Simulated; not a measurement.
**Strain and the gap of GaSb (wurtzite)**

GaSb in the wurtzite structure, relaxed with r2SCAN. It is hexagonal, P6_3mc (No. 186); conventional cell a = 4.324 Å, c = 7.120 Å, 28.82 Å³ an atom. Around Ga lie 4 Sb at 2.65–2.66 Å; around Sb lie 4 Ga at 2.65–2.66 Å.

The axes x, y and z are those of this cell:
```
CELL_PARAMETERS angstrom
4.32364 0.00000 0.00000
-2.16182 3.74438 0.00000
0.00000 0.00000 7.11996
ATOMIC_POSITIONS crystal
Ga 0.33333 0.66667 0.00045
Ga 0.66667 0.33333 0.50045
Sb 0.33333 0.66667 0.37455
Sb 0.66667 0.33333 0.87455
```

Unstrained: The r2SCAN gap is direct at Γ: 0.407 eV. Meshes: r2SCAN 12×12×4. Strains are changes of length per length, and xy shears are angles. After each strain the atoms were relaxed again with r2SCAN within the symmetry that the strain leaves, so tilts or polar shifts that break it weren't tested; points keep the names that they have in the unstrained zone. Values at 0 K without nuclear motion; spin polarisation is off, and the phase may be a hypothetical one.

Changes of the least gap in eV (an overlap counts as a negative gap):
```csv
strain,volume change (%),space group,r2SCAN,"energy rise, r2SCAN (meV/atom)"
uniaxial +2.5 % along z,+2.5,P6_3mc,-0.268,6.0
isotropic +2.5 % on every length,+7.7,P6_3mc,-0.407,24.4
"epitaxial -2.5 % in the xy plane, free normal strain +0.93 %",-4.1,P6_3mc,+0.099,14.8
"xy shear, engineering strain (angle) -0.5 %",0.0,P2_1,-0.017,0.1
```

Uniaxial +2.5 % along z, other directions held. r2SCAN: the gap goes from 0.407 to 0.139 eV (-0.268 eV); so small a gap is at the limit of these settings; with r2SCAN the top three valence levels at Γ, grouped 2+1 from the top over 198 meV, become 2+1 over 381 meV. Stress change with r2SCAN, compression positive: xx -0.45, yy -0.45, zz -2.82 GPa.

Isotropic +2.5 % on every length. r2SCAN: gap 0.41 before, 0 after (eV); it has closed. Stress change with r2SCAN, compression positive: xx -3.26, yy -3.26, zz -3.31 GPa.

Epitaxial -2.5 % in the xy plane, free normal strain +0.93 %. r2SCAN: the gap goes from 0.407 to 0.506 eV (+0.099 eV); with r2SCAN the top three valence levels at Γ, grouped 2+1 from the top over 198 meV, become 2+1 over 530 meV. Stress change with r2SCAN, compression positive: xx +3.61, yy +3.61, zz 0.00 GPa.

Xy shear, engineering strain (angle) -0.5 %. r2SCAN: the gap goes from 0.407 to 0.390 eV (-0.017 eV); with r2SCAN the top three valence levels at Γ, grouped 2+1 from the top over 198 meV, become 1+1+1 over 216 meV. Stress change with r2SCAN, compression positive: xx 0.00, yy 0.00, zz +0.01, xy +0.18 GPa.

No spin-orbit coupling is included; it can move band edges with weight on the heavy atoms by tenths of an eV.

The splittings at Γ are without spin-orbit coupling, which regroups them where it is of like size or larger.

Run times: 5 timed runs behind this (r2SCAN single point; inputs of 4 atoms) needed 22 to 82 s of wall time each (median 26 s), on 4 threads of Intel Xeon at 2.5 GHz (Skylake/Cascade Lake). Launch command: `dft run input.yaml --threads 4 --pin off --max-ram 4608MiB --backend cpu --events-out ev --progress --plain --runs-dir out`. The hosts were shared, so the times are rough. The program was a development build.
